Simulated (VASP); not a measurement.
# Vibrations of TiO2 (Rutile) at several levels of theory, part 2 of 3

How much do the zone-centre frequencies of TiO2 (Rutile) depend on the functional? The starting structure is a measured crystal structure from the Crystallography Open Database.

VASP 6.6.1.

Results so far: LDA B2g 816.5 cm⁻¹.

## (3) Modes with LDA at the measured cell

Level of this step: LDA; plane waves and PAW (Ti_sv, O) (VASP).

The atoms were first relaxed in the fixed cell, in a run that isn't shown.

Input file INCAR:

```
SYSTEM = TiO2
PREC = Accurate
ENCUT = 520
EDIFF = 1E-08
NELM = 100
ISMEAR = 0
SIGMA = 0.03
LREAL = .FALSE.
ALGO = Normal
GGA = CA
NBANDS = 30
LASPH = .TRUE.
LORBIT = 11
LWAVE = .FALSE.
LCHARG = .FALSE.
KPAR = 8
IBRION = 6
NFREE = 2
POTIM = 0.015
NSW = 1
ISIF = 2
```

Input file POSCAR:

```
TiO2
1.0
    4.5922000000      0.0000000000      0.0000000000
    0.0000000000      4.5922000000      0.0000000000
    0.0000000000      0.0000000000      2.9574000000
Ti O
2 4
Direct
    0.5000000000      0.5000000000      0.5000000000
    0.0000000000      0.0000000000      0.0000000000
    0.8049345857      0.1950654143      0.5000000000
    0.6950654143      0.6950654143      0.0000000000
    0.1950654143      0.8049345857      0.5000000000
    0.3049345857      0.3049345857      0.0000000000
```

Input file KPOINTS:

```
Automatic mesh
0
Gamma
6 6 8
0 0 0
```

The projector-augmented-wave data sets are Ti_sv and O (LDA family, release 64).

On the command line:

```console
mpirun -np 8 vasp_std
```

The program printed:

```text
[banner, memory and clock lines left out]
running    8 mpi-ranks, on    1 nodes
[...]
[... a notice as in an earlier step ...]

 LDA part: xc-table for (Slater(with rela. corr.)+CA(PZ))
 , standard interpolation
 POSCAR, INCAR and KPOINTS ok, starting setup
[...]
entering main loop
       N       E                     dE             d eps       ncg     rms          rms(c)
DAV:   1     0.659405204540E+03    0.65941E+03   -0.24699E+04  3000   0.189E+03
DAV:   2     0.333308037317E+02   -0.62607E+03   -0.59448E+03  3214   0.551E+02
DAV:   3    -0.709776995499E+02   -0.10431E+03   -0.10203E+03  4546   0.204E+02
DAV:   4    -0.756059741235E+02   -0.46283E+01   -0.46230E+01  4084   0.433E+01
[...]
DAV:  15    -0.587426353080E+02   -0.24784E-06   -0.57393E-06  3672   0.253E-02    0.247E-03
DAV:  16    -0.587426352404E+02    0.67583E-07   -0.26191E-07  3674   0.534E-03    0.136E-03
DAV:  17    -0.587426352370E+02    0.33706E-08   -0.65216E-08  3398   0.236E-03
   1 F= -.58742635E+02 E0= -.58742635E+02  d E =-.565116E-25
[... from here on, the cycles between the ionic steps are left out ...]
   2 F= -.58740890E+02 E0= -.58740890E+02  d E =-.145763E-19
   3 F= -.58740890E+02 E0= -.58740890E+02  d E =-.146785E-19
   4 F= -.58742583E+02 E0= -.58742583E+02  d E =-.273127E-20
   5 F= -.58742583E+02 E0= -.58742583E+02  d E =-.271397E-20
   6 F= -.58741380E+02 E0= -.58741380E+02  d E =-.211831E-21
   7 F= -.58741377E+02 E0= -.58741377E+02  d E =-.145821E-18
   8 F= -.58741766E+02 E0= -.58741766E+02  d E =-.372968E-20
   9 F= -.58741766E+02 E0= -.58741766E+02  d E =-.371869E-20
 Finite differences progress:
  Degree of freedom:   4/  4
  Displacement:        2/  2
  Total:               8/  8
```

It took 59 s on 8 MPI ranks of Intel Xeon 6975P-C (Granite Rapids), shared host; peak memory 3 GiB.

From OUTCAR (step 3):

```text
  Total       -2.2894892     -2.2894892     -3.3379615     -0.0022723      0.0748743     -0.0748743
  in kB      -58.8162750    -58.8162750    -85.7512084     -0.0583745      1.9234983     -1.9234991
  external PRESSURE =     -67.7945861 kB  Pullay stress =       0.0000000 kB

 POSITION                                       TOTAL-FORCE (eV/Angst)
 -----------------------------------------------------------------------------------
      2.29610      2.29610      1.47870        -0.001024      0.001024      0.001096
      0.00000      0.00000      0.00000         0.003104     -0.003104     -0.001515
      3.69642      0.89578      1.46370        -0.002829      0.002829      0.115812
      3.19188      3.19188      0.00000        -0.000164     -0.000373     -0.029983
      0.89578      3.69642      1.47870         0.000540     -0.000540     -0.055427
      1.40032      1.40032      0.00000         0.000373      0.000164     -0.029983
 -----------------------------------------------------------------------------------
    total drift:                                0.000039     -0.000038     -0.000313

  FREE ENERGIE OF THE ION-ELECTRON SYSTEM (eV)
  ---------------------------------------------------
  free  energy   TOTEN  =       -58.7417659329 eV

  energy  without entropy=      -58.7417659329  energy(sigma->0) =      -58.74176593

[... 1 part as in an earlier step ...]

[... 2 further parts left out ...]
[key lines of the parts left out:]
E-fermi :   4.7480
```

The last energy, forces and stress in OUTCAR belong to the last displaced cell, not to that of POSCAR.

With LDA at the measured cell the modes are at the top B2g 783.2, A1g 582.0 cm⁻¹, at the bottom B1u (1) 70.5, A2u 31.6 cm⁻¹, with 7 more of the listed ones between; the largest shift is -115.3 cm⁻¹, in A2u, from LDA.

## (4) Modes with PBEsol

PBEsol restores the gradient expansion of exchange and is tuned for the cells of solids. The cell comes from a relaxation at this level, not shown (62.11 Å³).

INCAR, as its differences from that of step 3:

```diff
@@ -9,3 +9,3 @@
 ALGO = Normal
-GGA = CA
+GGA = PS
 NBANDS = 30
```

Input file POSCAR:

```
TiO2
1.0
    4.5942311124      0.0000000000      0.0000000000
    0.0000000000      4.5942311124      0.0000000000
    0.0000000000      0.0000000000      2.9424902900
Ti O
2 4
Direct
    0.5000000000      0.5000000000      0.5000000000
    0.0000000000      0.0000000000      0.0000000000
    0.8043454636      0.1956545364      0.5000000000
    0.6956545364      0.6956545364      0.0000000000
    0.1956545364      0.8043454636      0.5000000000
    0.3043454636      0.3043454636      0.0000000000
```

KPOINTS is that of step 3.

PAW data sets: Ti_sv and O (PBE family, release 64).

On the command line:

```console
mpirun -np 8 vasp_std
```

The program printed:

```text
[banner, memory and clock lines left out]
running    8 mpi-ranks, on    1 nodes
[...]
[... a notice as in an earlier step ...]

|                                                                             |
|               ----> ADVICE to this user running VASP <----                  |
|                                                                             |
|     You enforced a specific xc type in the INCAR file but a different       |
|     [... a line on the potential file left out ...]
|     I HOPE YOU KNOW WHAT YOU ARE DOING!                                     |
|                                                                             |

 LDA part: xc-table for (Slater+PW92), standard interpolation
 POSCAR, INCAR and KPOINTS ok, starting setup
[...]
entering main loop
       N       E                     dE             d eps       ncg     rms          rms(c)
DAV:   1     0.663127518294E+03    0.66313E+03   -0.24743E+04  3000   0.189E+03
DAV:   2     0.385305353301E+02   -0.62460E+03   -0.59438E+03  3244   0.554E+02
DAV:   3    -0.676588241784E+02   -0.10619E+03   -0.10379E+03  4502   0.204E+02
DAV:   4    -0.724032438058E+02   -0.47444E+01   -0.47383E+01  4078   0.437E+01
[...]
DAV:  15    -0.560989516348E+02   -0.78693E-06   -0.44814E-06  4394   0.138E-02    0.340E-03
DAV:  16    -0.560989515514E+02    0.83392E-07   -0.69846E-07  3720   0.544E-03    0.181E-03
DAV:  17    -0.560989515472E+02    0.41646E-08   -0.92192E-08  3508   0.326E-03
   1 F= -.56098952E+02 E0= -.56098952E+02  d E =-.356780E-26
[... from here on, the cycles between the ionic steps are left out ...]
   2 F= -.56097153E+02 E0= -.56097153E+02  d E =-.146758E-25
   3 F= -.56097153E+02 E0= -.56097153E+02  d E =-.147159E-25
   4 F= -.56098860E+02 E0= -.56098860E+02  d E =-.195309E-26
   5 F= -.56098860E+02 E0= -.56098860E+02  d E =-.193744E-26
   6 F= -.56097671E+02 E0= -.56097671E+02  d E =-.849563E-28
   7 F= -.56097652E+02 E0= -.56097652E+02  d E =-.255265E-24
   8 F= -.56098051E+02 E0= -.56098051E+02  d E =-.283790E-26
   9 F= -.56098051E+02 E0= -.56098051E+02  d E =-.282470E-26
 Finite differences progress:
  Degree of freedom:   4/  4
  Displacement:        2/  2
  Total:               8/  8
```

The job ended after 68 s (8 MPI ranks; peak memory 3.1 GiB).

Parts of OUTCAR (step 4):

```text
  Total        0.0069402      0.0069402     -0.0013463     -0.0022908      0.0828564     -0.0828563
  in kB        0.1790353      0.1790353     -0.0347304     -0.0590962      2.1374496     -2.1374467
  external PRESSURE =       0.1077801 kB  Pullay stress =       0.0000000 kB

 POSITION                                       TOTAL-FORCE (eV/Angst)
 -----------------------------------------------------------------------------------
      2.29712      2.29712      1.47125        -0.001014      0.001014      0.002090
      0.00000      0.00000      0.00000         0.003145     -0.003145     -0.005485
      3.69535      0.89888      1.45625        -0.002237      0.002237      0.120207
      3.19600      3.19600      0.00000        -0.000815     -0.001015     -0.030128
      0.89888      3.69535      1.47125        -0.000094      0.000094     -0.056556
      1.39823      1.39823      0.00000         0.001015      0.000815     -0.030128
 -----------------------------------------------------------------------------------
    total drift:                                0.000045     -0.000044     -0.000317

  FREE ENERGIE OF THE ION-ELECTRON SYSTEM (eV)
  ---------------------------------------------------
  free  energy   TOTEN  =       -56.0980509200 eV

  energy  without entropy=      -56.0980509200  energy(sigma->0) =      -56.09805092

[... 1 part as in an earlier step ...]

[... 2 further parts left out ...]
[key lines of the parts left out:]
E-fermi :   4.9943
```

With PBEsol the modes are at the top B2g 794.4, A1g 591.1 cm⁻¹, at the bottom B1u (1) 81.9, A2u 81.6 cm⁻¹, with 7 more of the listed ones between; the largest shift is -65.3 cm⁻¹, in A2u, from LDA.

## (5) Modes with PBE

PBE, the usual starting point, adds the gradient of the density. The cell comes from a relaxation at this level, not shown (64.07 Å³).

INCAR, as its differences from that of step 4:

```diff
@@ -9,3 +9,3 @@
 ALGO = Normal
-GGA = PS
+GGA = PE
 NBANDS = 30
```

Input file POSCAR:

```
TiO2
1.0
    4.6462987795      0.0000000000      0.0000000000
    0.0000000000      4.6462987795      0.0000000000
    0.0000000000      0.0000000000      2.9678629718
Ti O
2 4
Direct
    0.5000000000      0.5000000000      0.5000000000
    0.0000000000      0.0000000000      0.0000000000
    0.8050000408      0.1949999592      0.5000000000
    0.6949999592      0.6949999592      0.0000000000
    0.1949999592      0.8050000408      0.5000000000
    0.3050000408      0.3050000408      0.0000000000
```

KPOINTS is that of step 4.

On the command line:

```console
mpirun -np 8 vasp_std
```

The program printed:

```text
[banner, memory and clock lines left out]
running    8 mpi-ranks, on    1 nodes
[...]
[... a notice as in an earlier step ...]

 LDA part: xc-table for (Slater+PW92), standard interpolation
 POSCAR, INCAR and KPOINTS ok, starting setup
[...]
entering main loop
       N       E                     dE             d eps       ncg     rms          rms(c)
DAV:   1     0.672154552430E+03    0.67215E+03   -0.24836E+04  3000   0.188E+03
DAV:   2     0.411574235347E+02   -0.63100E+03   -0.59895E+03  3222   0.553E+02
DAV:   3    -0.662834671795E+02   -0.10744E+03   -0.10493E+03  4412   0.206E+02
DAV:   4    -0.711354558209E+02   -0.48520E+01   -0.48460E+01  4152   0.446E+01
[...]
DAV:  16    -0.536767785089E+02   -0.82880E-07   -0.62957E-07  3598   0.757E-03    0.759E-04
DAV:  17    -0.536767785361E+02   -0.27142E-07   -0.14521E-07  3464   0.345E-03    0.999E-04
DAV:  18    -0.536767785361E+02   -0.48203E-10   -0.81131E-08  3608   0.288E-03
   1 F= -.53676779E+02 E0= -.53676779E+02  d E =-.382182E-25
[... from here on, the cycles between the ionic steps are left out ...]
   2 F= -.53675123E+02 E0= -.53675123E+02  d E =-.159104E-24
   3 F= -.53675123E+02 E0= -.53675123E+02  d E =-.159450E-24
   4 F= -.53676811E+02 E0= -.53676811E+02  d E =-.218334E-25
   5 F= -.53676811E+02 E0= -.53676811E+02  d E =-.216583E-25
   6 F= -.53675580E+02 E0= -.53675580E+02  d E =-.985801E-27
   7 F= -.53675553E+02 E0= -.53675553E+02  d E =-.435367E-29
   8 F= -.53675966E+02 E0= -.53675966E+02  d E =-.311689E-25
   9 F= -.53675966E+02 E0= -.53675966E+02  d E =-.311966E-25
 Finite differences progress:
  Degree of freedom:   4/  4
  Displacement:        2/  2
  Total:               8/  8
```

Elapsed: 73 s, on 8 MPI ranks; peak memory 3.2 GiB; 9 min of CPU time.

OUTCAR, selected parts (step 5):

```text
  Total        0.0068837      0.0068837     -0.0048558     -0.0023331      0.0709789     -0.0709789
  in kB        0.1721365      0.1721365     -0.1214264     -0.0583421      1.7749327     -1.7749326
  external PRESSURE =       0.0742822 kB  Pullay stress =       0.0000000 kB

 POSITION                                       TOTAL-FORCE (eV/Angst)
 -----------------------------------------------------------------------------------
      2.32315      2.32315      1.48393        -0.000986      0.000986      0.000241
      0.00000      0.00000      0.00000         0.002870     -0.002870      0.004318
      3.74027      0.90603      1.46893        -0.001650      0.001650      0.108586
      3.22918      3.22918      0.00000        -0.001112     -0.001312     -0.029296
      0.90603      3.74027      1.48393        -0.000434      0.000434     -0.054552
      1.41712      1.41712      0.00000         0.001312      0.001112     -0.029296
 -----------------------------------------------------------------------------------
    total drift:                               -0.000038      0.000038     -0.000047

  FREE ENERGIE OF THE ION-ELECTRON SYSTEM (eV)
  ---------------------------------------------------
  free  energy   TOTEN  =       -53.6759662452 eV

  energy  without entropy=      -53.6759662452  energy(sigma->0) =      -53.67596625

[... 1 part as in an earlier step ...]

[... 2 further parts left out ...]
[key lines of the parts left out:]
E-fermi :   4.7656
```

With PBE the modes are at the top B2g 769.5, A1g 568.5 cm⁻¹, at the bottom Eu (1) -46.4, A2u -91.8 cm⁻¹, with 7 more of the listed ones between; A2u, real with LDA, turns imaginary. Imaginary, given as negative numbers: Eu (1) and A2u.

## (6) Modes with PBEsol + D3(BJ)

D3 with Becke-Johnson damping keeps a finite attraction at short range. The cell comes from a relaxation at this level, not shown (61.20 Å³).

INCAR, as its differences from that of step 5:

```diff
@@ -9,3 +9,4 @@
 ALGO = Normal
-GGA = PE
+GGA = PS
+IVDW = 12
 NBANDS = 30
```

Input file POSCAR:

```
TiO2
1.0
    4.5675222410      0.0000000000      0.0000000000
    0.0000000000      4.5675222410      0.0000000000
    0.0000000000      0.0000000000      2.9336641915
Ti O
2 4
Direct
    0.5000000000      0.5000000000      0.5000000000
    0.0000000000      0.0000000000      0.0000000000
    0.8038619893      0.1961380107      0.5000000000
    0.6961380107      0.6961380107      0.0000000000
    0.1961380107      0.8038619893      0.5000000000
    0.3038619893      0.3038619893      0.0000000000
```

KPOINTS is that of step 5.

On the command line:

```console
mpirun -np 8 vasp_std
```

The program printed:

```text
[banner, memory and clock lines left out]
running    8 mpi-ranks, on    1 nodes
[...]
[... a notice as in an earlier step ...]

 [... a notice as in an earlier step ...]

 LDA part: xc-table for (Slater+PW92), standard interpolation
 POSCAR, INCAR and KPOINTS ok, starting setup
[...]
entering main loop
       N       E                     dE             d eps       ncg     rms          rms(c)
DAV:   1     0.670887768155E+03    0.67089E+03   -0.24740E+04  3008   0.190E+03
DAV:   2     0.414488161876E+02   -0.62944E+03   -0.59477E+03  3218   0.557E+02
DAV:   3    -0.674004496995E+02   -0.10885E+03   -0.10591E+03  4528   0.206E+02
DAV:   4    -0.722889104769E+02   -0.48885E+01   -0.48818E+01  4076   0.445E+01
[...]
DAV:  15    -0.560878813069E+02   -0.77991E-06   -0.40614E-06  4358   0.132E-02    0.335E-03
DAV:  16    -0.560878812215E+02    0.85419E-07   -0.54313E-07  3750   0.473E-03    0.180E-03
DAV:  17    -0.560878812183E+02    0.32342E-08   -0.69096E-08  3254   0.286E-03
   1 F= -.57390282E+02 E0= -.57390282E+02  d E =-.585647E-36
[... from here on, the cycles between the ionic steps are left out ...]
   2 F= -.57388394E+02 E0= -.57388394E+02  d E =-.307414E-35
   3 F= -.57388394E+02 E0= -.57388394E+02  d E =-.308377E-35
   4 F= -.57390115E+02 E0= -.57390115E+02  d E =-.280432E-36
   5 F= -.57390115E+02 E0= -.57390115E+02  d E =-.277561E-36
   6 F= -.57388937E+02 E0= -.57388937E+02  d E =-.829339E-38
   7 F= -.57388931E+02 E0= -.57388931E+02  d E =-.751041E-34
   8 F= -.57389323E+02 E0= -.57389323E+02  d E =-.440705E-36
   9 F= -.57389323E+02 E0= -.57389323E+02  d E =-.438007E-36
 Finite differences progress:
  Degree of freedom:   4/  4
  Displacement:        2/  2
  Total:               8/  8
```

Run time: 69 s. Hardware: 8 MPI ranks; peak memory 3.1 GiB; 8.3 min of CPU time.

Parts of OUTCAR (step 6):

```text
 Edisp (eV)   -1.30240

 Edisp (eV)   -1.30240

  Total       0.00100     0.00100    -0.00925    -0.00230     0.09017    -0.09017
  in kB       0.02614     0.02614    -0.24202    -0.06030     2.36039    -2.36039
  external pressure =       -0.06 kB  Pullay stress =        0.00 kB

 POSITION                                       TOTAL-FORCE (eV/Angst)
 -----------------------------------------------------------------------------------
      2.28376      2.28376      1.46683        -0.001013      0.001013      0.003625
      0.00000      0.00000      0.00000         0.003258     -0.003258     -0.011950
      3.67166      0.89586      1.45183        -0.002794      0.002794      0.127968
      3.17963      3.17963      0.00000        -0.000406     -0.000616     -0.031132
      0.89586      3.67166      1.46683         0.000339     -0.000339     -0.057380
      1.38790      1.38790      0.00000         0.000616      0.000406     -0.031132
 -----------------------------------------------------------------------------------
    total drift:                                0.000031     -0.000030     -0.000335

  FREE ENERGIE OF THE ION-ELECTRON SYSTEM (eV)
  ---------------------------------------------------
  free  energy   TOTEN  =       -57.3893231715 eV

  energy  without entropy=      -57.3893231715  energy(sigma->0) =      -57.38932317

[... 1 part as in an earlier step ...]

[... 2 further parts left out ...]
[key lines of the parts left out:]
E-fermi :   5.2098
```

With PBEsol + D3(BJ) the modes are at the top B2g 812.2, A1g 606.1 cm⁻¹, at the bottom A2u 126.3, B1u (1) 97.4 cm⁻¹, with 7 more of the listed ones between; the largest shift is -20.6 cm⁻¹, in A2u, from LDA.

(Part 2 of 3 ends here.)

[Lines on the potential files, build, host, timing and source positions are cut from VASP's logs without a mark.]

[Logs are printed without paths, hosts, clocks, repeated set-up lines and the standing remarks that a program may print on its own settings, such as how far it seeks lower states.]

[Hosts, paths, dates, database ids (printed as entryN), source tags and the programs' standing remarks are cut or masked in the printed files.]
